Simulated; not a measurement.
Squeezing InAs (wurtzite type)

```
In As
1.0
     4.36605    0.00000    0.00000
    -2.18302    3.78111    0.00000
     0.00000    0.00000    7.17222
In As
2 2
Direct
  0.33333 0.66667 0.00074
  0.66667 0.33333 0.50074
  0.33333 0.66667 0.37526
  0.66667 0.33333 0.87526
```

The cell comes from a relaxation on PAW files under the same functional, begun from a prototype that needn't be the stable phase.

Its volume is scaled, and at each volume shape and atoms are relaxed on PAW files; all methods then take that cell.

Computed with an electronic-structure code; functional PBE, scalar-relativistic. Settings: a Γ-centred 9×9×5 k mesh, Fermi–Dirac smearing of 0.05 eV, no spin polarisation. Methods: LAPW: all electrons, basis error target 1 meV/atom; PAW: frozen-core files, cutoff 420 eV.

Energies are extrapolated to zero smearing and count from the unscaled cell; pressure is positive in compression; gaps take the mesh and a band path. No temperature or zero-point motion is included.

```tsv
V/V0	V (Å³/atom)	P LAPW (GPa)	ΔE LAPW (eV/atom)	P PAW − LAPW (GPa)	ΔE PAW − LAPW (meV/atom)	space group	shortest distance (Å)
1.00	29.60	0.00	0.000	-0.01	0.0	P6_3mc	2.677
0.94	27.82	?	?	?	?	?	?
0.88	26.05	8.34	0.082	-0.01	-0.2	P6_3mc	2.566
0.80	23.68	18.19	0.272	-0.01	-0.3	P6_3mc	2.487
0.72	21.31	34.0	0.649	0.01	-0.3	P6_3mc	2.398
0.64	18.94	57.8	1.320	0.03	0.1	P6_3mc	2.294
```

Fit the Vinet equation to the LAPW pressures shown (residuals weighted by 1/(|P| + 0.03·Pmax)), and predict the pressure of the withheld row.

The fit gives V0 = 29.60 Å³/atom, B0 = 49.2 GPa and B0′ = 4.64. At 27.82 Å³/atom, x = (V/V0)^(1/3) = 0.9796, and P = 3·B0·(1 − x)/x²·exp[1.5·(B0′ − 1)·(1 − x)] = 3.51 GPa. The run itself gave 3.46 GPa (+1.2 % off) and ΔE = 0.018 eV/atom.

How do the Löwdin populations by LAPW change from the unscaled cell to the last row?

In 5s 1.12 → 0.90, In 5p 1.68 → 1.95, As 4s 1.54 → 1.33, As 4p 3.68 → 3.90 electrons an atom. These are projections on the shells that the free atoms fill; 0.07 e a cell lies outside them at the start and 0.09 e at the end.

Cost: 12 timed runs behind this (inputs of 4 atoms) took 8.4 s to 1.9 min of wall time each (median 45 s), on one thread of Intel Xeon Platinum 8488C (Sapphire Rapids). Launch command: `dft run input.yaml --threads 1 --pin off --max-ram 3072MiB --backend cpu --events-out ev --progress --plain --runs-dir out`. The hosts were shared, so the times are rough. The program was a development build.
